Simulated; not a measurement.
## What internal relaxation does to the elastic constants of Ga2PN

Theory: DFT PBE, scalar-relativistic, plane waves, PAW. Cutoff 420 eV, 12×12×8 k-points (Γ-centred), Fermi-Dirac smearing of 0.15 eV. No spin polarisation.

The cell, relaxed at this level:
```
Ga P N
1.0
     3.55229    0.00000    0.00000
    -1.77615    3.07638    0.00000
     0.00000    0.00000    5.90508
Ga P N
2 1 1
Direct
  0.00000 0.00000 0.46649
  0.66667 0.33333 0.03828
  0.00000 0.00000 0.87029
  0.66667 0.33333 0.37294
```

The cell was built by swapping an element in a database structure (itself possibly hypothetical) and relaxing; it need not be the stable form of this composition. In a metal, frequencies and elastic constants depend on the k mesh and the smearing, soft modes and shear constants most. Spin polarisation was left out, and a magnetic state may lie lower. A semilocal functional can close a gap that the real compound has.

Clamped-ion constants (GPa, Voigt order; atoms follow the strain homogeneously):
```
212.8  48.6  39.5  19.1   0.0   0.0
 48.6 212.8  39.5 -19.1   0.0   0.0
 39.5  39.5 266.7   0.0   0.0   0.0
 19.1 -19.1   0.0  66.1   0.0   0.0
  0.0   0.0   0.0   0.0  66.1  19.1
  0.0   0.0   0.0   0.0  19.1  82.1
```

What are the constants once the atoms relax in each strained cell?

Results:

C11 = 168.1, C12 = 67.6, C13 = 50.4, C14 = -2.3, C22 = 168.1, C23 = 50.4, C24 = 2.3, C33 = 232.5, C44 = 50.9, C55 = 50.9, C56 = -2.3, C66 = 50.2 GPa; the others vanish.
The Voigt shear modulus goes from 80.5 to 57.1 GPa and the Voigt bulk modulus from 105.3 to 100.6 GPa. Relaxation subtracts ΛᵀK⁻¹Λ/V, with Λ the forces that a strain puts on the atoms and K the zone-centre force constants. At a stable cell this can only lower the diagonal constants, and it acts only for strains that share their symmetry with an optical mode; elsewhere, and where the coupling is weak, the constants hardly move.

Cost: 2 runs of about 28 core-minutes in all, on Oxide Virtual Turin-like Processor (Zen 5), Intel Xeon Platinum 8259CL (Skylake/Cascade Lake) (shared hosts).